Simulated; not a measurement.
## Structures of OsO: which is lowest?

Plane-wave DFT with scalar-relativistic PAW potentials, cutoff 420 eV, Γ-centred meshes chosen by cell and gap, Gaussian smearing with energies taken to zero width. Every cell was relaxed (cell and atoms) in a run of its own, within the symmetry of its start. Functional: PBE.

Relaxed structures (starts from databases or built by putting these elements on another compound's sites):
A. Pmn2_1, 4 atoms in the computed cell, a = 2.792 Å, b = 3.856 Å, c = 4.151 Å; sites (symmetry × multiplicity) Os m.. × 2, O m.. × 2; start: built
B. P4_2/mmc, 4 atoms in the computed cell, a = 2.672 Å, c = 6.317 Å; sites (symmetry × multiplicity) Os mmm. × 2, O -4m2 × 2; start: built

Problem. Rank them by energy. Could pressure change the order?

Solution.
```tsv
structure	group	E − E(lowest) (meV/atom)	V (Å³/atom)	gap on mesh (eV)
B	P4_2/mmc	0.0	11.28	0.00
A	Pmn2_1	32	11.17	0.00
```

B is lowest, 32 meV/atom under A. The two lowest differ in volume by under 3 %, too little for a first-order estimate of what pressure does to that pair (other pairs aren't weighed here); with rigid cells even 3 % in favour of the higher one would need about 15 GPa. Other structures may lie lower than all of these, and vibrations aren't counted.

Spin-orbit coupling is left out, which matters for the bands of heavy elements. Spin polarisation was left out, and a magnetic state may lie lower.

Run times: 3 timed runs behind this (PBE cell relaxation; inputs of 2 to 4 atoms) took 32 s to 7.4 min of wall time each, on one thread of Arm Neoverse V1. Launch command: `dft run input.yaml --threads 1 --pin off --max-ram 2560MiB --backend cpu --events-out ev --progress --plain --runs-dir out`. The hosts were shared, so the times are rough. The program was a development build.
